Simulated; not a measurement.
Input

```yaml
crystal:
  lattice:
    - [-1.678134045, 1.678134045, 1.678134045]
    - [1.678134045, -1.678134045, 1.678134045]
    - [1.678134045, 1.678134045, -1.678134045]
  atoms:
    - { symbol: Ge, position: [0.0, 0.0, 0.0] }
hamiltonian:
  xc: revpbe
  pseudopotentials:
    kind: paw
    paw:
      Ge: "pseudopotentials/Ge.paw"
basis:
  ecutwfc: 420
  fft_grid_basis: typed
kpoints:
  mp_grid: { grid: [15, 15, 15], shift: [0, 0, 0] }
magnetization:
  spin_polarized: false
scf:
  occupations: { method: fermi_dirac, width: 0.1 }
  lower_state_search: "off"
output:
  stress: true
```

and its output:

```
Engine: dft, aarch64-unknown-linux-gnu
Pseudopotentials: kind: paw
Pseudopotential: Ge, paw, valence charge 14, recommended cutoff 420 eV (normal) 
Functional definition: revPBE
  parameter kappa = 1.245
  parameter beta = 0.06672455060314922
  exchange = pbe_x(kappa = kappa, mu = beta*pi^2/3)
  correlation = pbe_c(beta = beta)
Crystal: 1 atoms, lattice volume = 18.903 Å³
Basis set: ecut = 420 eV, 369 PW (Γ)
Bands: 11, of which v1, the nominal top of the filled ones, is band 7 counted from 1 (6 counted from 0)
Symmetry: 48 space group operations
Space group: Im-3m (ITA 229), of the structure as read, at distance tolerance 2.7e-5 Å
k-points: 120 of 3375
Non-local potential: Ge, projectors of the file, l = 0: 2, l = 1: 2, l = 2: 3, l = 3: 1
PAW form: soft (Blöchl's): semilocal exchange-correlation on the pseudo side does not see the compensation charge
PAW frozen core: Ge, regenerated for the run's functional, and the local potential with it (the file was generated under x = pbe(κ = 0.804, μ = 0.2195149727645171), c = pbe(β = 0.06672455060314922))
PAW one-centre angular grid: Ge, 590 points (default); XC on 64 Gauss nodes
Initial density: superposition of atomic densities (neutral atoms: chi_scale 0, normalization atom), corrected by the library's trained network
Initial wavefunctions: pseudopotential atomic-orbital guess
Functional: x = revpbe(κ = 1.245, μ = 0.2195149727645171), c = pbe(β = 0.06672455060314922)
SCF iter   1: F=—  HF=-4298.712972 eV  |F-HF|=—  |Δ(HF+E_count)|=         —  Δρ=2.68e-3  dr2=5.30e-4  ethr=1.77e-3  ⟨swp⟩=5.0  Hψ=7227  notcnv=0
SCF iter   2: F=—  HF=-4298.712659 eV  |F-HF|=—  |Δ(HF+E_count)|=   3.13e-4  Δρ=1.13e-3  dr2=1.32e-4  ethr=3.79e-6  ⟨swp⟩=2.0  Hψ=3001  notcnv=0
SCF iter   3: F=—  HF=-4298.712652 eV  |F-HF|=—  |Δ(HF+E_count)|=   7.13e-6  Δρ=3.40e-4  dr2=6.12e-6  ethr=9.43e-7  ⟨swp⟩=2.5  Hψ=1815  notcnv=0
SCF iter   4: F=—  HF=-4298.712647 eV  |F-HF|=—  |Δ(HF+E_count)|=   4.69e-6  Δρ=3.30e-5  dr2=9.27e-8  ethr=4.37e-8  ⟨swp⟩=2.0  Hψ=1908  notcnv=0
iter 5 did not close the SCF: its close was put off for the readings that it lacked (scf_convergence_deferred on its scf_iter line)
SCF iter   5: F=-4298.712647 eV  HF=-4298.712647 eV  |F-HF|=6.06e-9  |Δ(HF+E_count)|=   8.37e-8  Δρ=5.86e-6  dr2=5.13e-9  ethr=6.62e-10  ⟨swp⟩=2.2  Hψ=1663  notcnv=0
SCF iter   6: F=-4298.712647 eV  HF=-4298.712647 eV  |F-HF|=9.09e-13  |Δ(HF+E_count)|=   2.06e-9  Δρ=2.50e-7  dr2=8.65e-12  ethr=3.67e-11  ⟨swp⟩=1.0  Hψ=3948  notcnv=0
SCF 1 converged in 6 iterations: F = -4298.712647 eV  dr2 = 8.65e-12
SCF converged after 6 iterations
Free energy (F): -4298.712647 eV
Harris-Foulkes:  -4298.712647 eV  (|F-HF|=9.09e-13)
Internal energy: -4298.694289 eV  (E = F + TS)
E sigma→0 (E₀):  -4298.703468 eV
Entropy (-TS):   -0.018359 eV (-18.359 meV/atom)
Fermi energy:    11.155401 eV
--- Per-component energies (eV) ---
  E_band       = -112.336121
  E_kinetic    = 109.941671
  E_local      = -2127.301408  (includes V_loc(G=0)·N_el)
  E_nonlocal   = 414.791806
  E_hartree    = 929.818670
  E_xc         = -75.557886
  E_vxc        = -64.311214  (∫ρ·V_xc dr)
  E_paw        = -2020.117079  (= ΣΔE_a)
  E_vpaw       = -305.094812  (= ΣTr[D̂ρ^β])
  E_aug_tail   = 0.000412  (compensation charges beyond the density's cutoff)
  E_ewald      = -1530.139926
  E_core_change = -0.130548  (= ΣΔE_core)
  E_smearing   = -0.018359  (= −TS)
  E_closure    = -0.000000  (closes the sum)
  Σ components = -4298.712647   (vs F -4298.712647, Δ=0.00e0)
--- Stress (GPa, compression-positive) ---
        2.143782       0.000000      -0.000000
        0.000000       2.143782       0.000000
       -0.000000       0.000000       2.143782
  P = ⅓ Tr σ = 2.1438 GPa (21.438 kbar)
```

Timing: the revPBE equation of state behind this needed 0.62 s on 2 threads (processor not recorded). The program was a development build.
